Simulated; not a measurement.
Runs of the program on PtRh. Symmetry: Fm-3m, No. 225, cubic system. Conventional cell: a = 5.167 Å, b = 5.167 Å, c = 5.167 Å, α = 90.00°, β = 90.00°, γ = 90.00°. Rh (site symmetry m-3m) has 6 Pt at 2.58 Å as nearest neighbours. Pt (site symmetry m-3m) has 6 Rh at 2.58 Å as nearest neighbours. The cell was built by a generator and needn't be a form met in nature.

```csv
level,spin,k mesh,gap on the mesh (eV),pressure (GPa),relaxed volume (Å³/atom)
LDA,"SOC, no magnetisation",7 × 7 × 7,none,0.0,(a)
RPBE,off,9 × 9 × 9,none,0.0,17.62
revPBE,off,9 × 9 × 9,none,0.0,17.51
BLYP,off,9 × 9 × 9,none,0.0,18.26
```

Alike in all rows: task relaxation of cell and atoms; potentials or basis built-in PAW; cell relaxed; cutoff (eV) 420; smearing fermi-dirac 0.05 eV.

**Question.** Fill in the values left out.

**Answer.** (a) 16.20.

Caveats: the plane-wave basis is chosen anew once the cell has moved, so the energies of steps on either side of that aren't comparable; the PAW data sets come from PBE, with cores solved anew for the run's functional, which leaves a small shift of forces and pressure.

A k mesh can miss the band edges, and rows without SOC leave out spin-orbit coupling on Pt, Rh.

A gap of «none» marks a metal or a gap under the smearing width.

Runs at the PBE level aren't shown here.

Wall times with 2 atoms in the input: revPBE cell relaxation, 3.2 s; RPBE cell relaxation, 3.4 s; BLYP cell relaxation, 4.2 s; LDA cell relaxation with spin-orbit coupling, 6 s. They ran on 2 threads of AMD EPYC 9R45 (Zen 5) or Intel Xeon Platinum 8488C (Sapphire Rapids). The times give a sense of scale, and aren't a controlled comparison. The hosts were shared, so the times are rough. The program was a development build.
